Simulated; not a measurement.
Input

```yaml
crystal:
  lattice:
    - [-3.3427041635, 2.9199946868, 1.4100735894]
    - [2.9199946868, -3.3427041635, 1.4100735894]
    - [2.4362645209, 2.4362645209, -2.1842667701]
  atoms:
    - { symbol: Al, position: [0.9887898961, 0.0112101039, 1.0] }
    - { symbol: Al, position: [0.7612101039, 0.2387898961, 0.5] }
hamiltonian:
  xc: r2scan
  pseudopotentials:
    kind: paw
    paw:
      Al: "pseudopotentials/Al.paw"
basis:
  ecutwfc: 500
  fft_grid_basis: typed
kpoints:
  mp_grid: { grid: [18, 18, 12], shift: [0, 0, 0] }
magnetization:
  spin_polarized: false
scf:
  occupations: { method: fermi_dirac, width: 0.1 }
  lower_state_search: "off"
output:
  stress: true
```

and its output:

```
Engine: dft, x86_64-unknown-linux-gnu
Pseudopotentials: kind: paw
Pseudopotential: Al, paw, valence charge 3, recommended cutoff 500 eV (meta_gga) 
Functional definition: r2SCAN
  parameter k0 = 0.174
  parameter k1 = 0.065
  parameter a1 = 4.9479
  exchange = r2scan_x(k0 = k0, k1 = k1, a1 = a1)
  correlation = r2scan_c
Crystal: 2 atoms, lattice volume = 37.246 Å³
Basis set: ecut = 500 eV, 943 PW (Γ), exchange–correlation on 144×144×120 points (64 copies of the dense FFT grid, shifted against one another)
Bands: 7, of which v1, the nominal top of the filled ones, is band 3 counted from 1 (2 counted from 0)
Symmetry: 4 space group operations
Space group: C2/c (ITA 15), of the structure as read, at distance tolerance 3.3e-5 Å
k-points: 1037 of 3888
Non-local potential: Al, projectors of the file, l = 0: 2, l = 1: 2, l = 2: 1
PAW form: soft (Blöchl's): semilocal exchange-correlation on the pseudo side does not see the compensation charge
PAW frozen core: Al, regenerated for the run's functional (the file was generated under x = pbe(κ = 0.804, μ = 0.2195149727645171), c = pbe(β = 0.06672455060314922))
PAW one-centre angular grid: Al, 302 points (default); XC on 160 Gauss nodes
Initial density: superposition of atomic densities (neutral atoms: chi_scale 0, normalization atom), corrected by the library's trained network
Initial wavefunctions: pseudopotential atomic-orbital guess
Functional: x = r2scan, c = r2scan; τ floored in thin density (d = 2e-4 eV/Å³)
SCF iter   1: F=-1080.548064 eV  HF=-1080.531696 eV  |F-HF|=1.64e-2  |Δ(HF+E_count)|=         —  Δρ=2.88e-3  dr2=3.65e-3  dr2_τ=6.14e-3  ethr=1.77e-3  ⟨swp⟩=5.2  Hψ=59625  notcnv=0
SCF iter   2: F=-1080.549792 eV  HF=-1080.549910 eV  |F-HF|=1.18e-4  |Δ(HF+E_count)|=   1.82e-2  Δρ=2.28e-3  dr2=2.17e-3  dr2_τ=9.14e-6  ethr=6.08e-5  ⟨swp⟩=2.0  Hψ=22783  notcnv=0  defer=31
SCF iter   3: F=-1080.549865 eV  HF=-1080.549728 eV  |F-HF|=1.37e-4  |Δ(HF+E_count)|=   1.82e-4  Δρ=3.66e-4  dr2=5.02e-5  dr2_τ=1.17e-6  ethr=3.62e-5  ⟨swp⟩=2.3  Hψ=10171  notcnv=0  defer=31
SCF iter   4: F=-1080.549901 eV  HF=-1080.549887 eV  |F-HF|=1.36e-5  |Δ(HF+E_count)|=   1.59e-4  Δρ=1.38e-4  dr2=8.60e-6  dr2_τ=7.66e-8  ethr=8.36e-7  ⟨swp⟩=2.0  Hψ=10470  notcnv=0  defer=31
SCF iter   5: F=-1080.549906 eV  HF=-1080.549904 eV  |F-HF|=1.48e-6  |Δ(HF+E_count)|=   1.71e-5  Δρ=5.87e-5  dr2=2.89e-6  dr2_τ=8.74e-9  ethr=1.43e-7  ⟨swp⟩=2.0  Hψ=10437  notcnv=0  defer=31
SCF iter   6: F=-1080.549907 eV  HF=-1080.549907 eV  |F-HF|=2.63e-7  |Δ(HF+E_count)|=   3.06e-6  Δρ=1.73e-5  dr2=9.88e-8  dr2_τ=5.70e-10  ethr=1.67e-9  ⟨swp⟩=3.0  Hψ=27190  notcnv=0
SCF 1 converged in 6 iterations: F = -1080.549907 eV  dr2 = 9.88e-8
SCF converged after 6 iterations
Free energy (F): -1080.549907 eV
Harris-Foulkes:  -1080.549907 eV  (|F-HF|=2.63e-7)
Internal energy: -1080.522897 eV  (E = F + TS)
E sigma→0 (E₀):  -1080.536402 eV
Entropy (-TS):   -0.027010 eV (-13.505 meV/atom)
Fermi energy:    6.711373 eV
--- Per-component energies (eV) ---
  E_band       = 13.774937
  E_kinetic    = 43.404288
  E_local      = 13.748294  (includes V_loc(G=0)·N_el)
  E_nonlocal   = 19.378786
  E_hartree    = 0.888208
  E_xc         = -71.977472
  E_vxc        = -60.258606  (∫ρ·V_xc dr)
  E_paw        = -946.037820  (= ΣΔE_a)
  E_vpaw       = -6.656011  (= ΣTr[D̂ρ^β])
  E_aug_tail   = -0.000002  (compensation charges beyond the density's cutoff)
  E_vtau       = 2.381587  (kinetic-family band-sum trace: ∫τ·v_τ [+ j·A + Jᵃ·Aᵃ] dr)
  E_ewald      = -139.806963
  E_core_change = -0.120216  (= ΣΔE_core)
  E_smearing   = -0.027010  (= −TS)
  E_closure    = 0.000000  (closes the sum)
  Σ components = -1080.549907   (vs F -1080.549907, Δ=0.00e0)
--- Stress (GPa, compression-positive) ---
       -5.009329       0.248398       0.072432
        0.248398      -5.009329       0.072432
        0.072432       0.072432      -5.201720
  P = ⅓ Tr σ = -5.0735 GPa (-50.735 kbar)
```

Command:

```sh
dft run input.yaml --threads 1 --pin off --max-ram 3584MiB --backend cpu --events-out ev --progress --plain --runs-dir out
```

On 1 thread of Intel(R) Xeon(R) Platinum 8259CL CPU @ 2.50GHz (Skylake/Cascade Lake) (shared host) this took about 54 s of wall time and 52 s of CPU time.
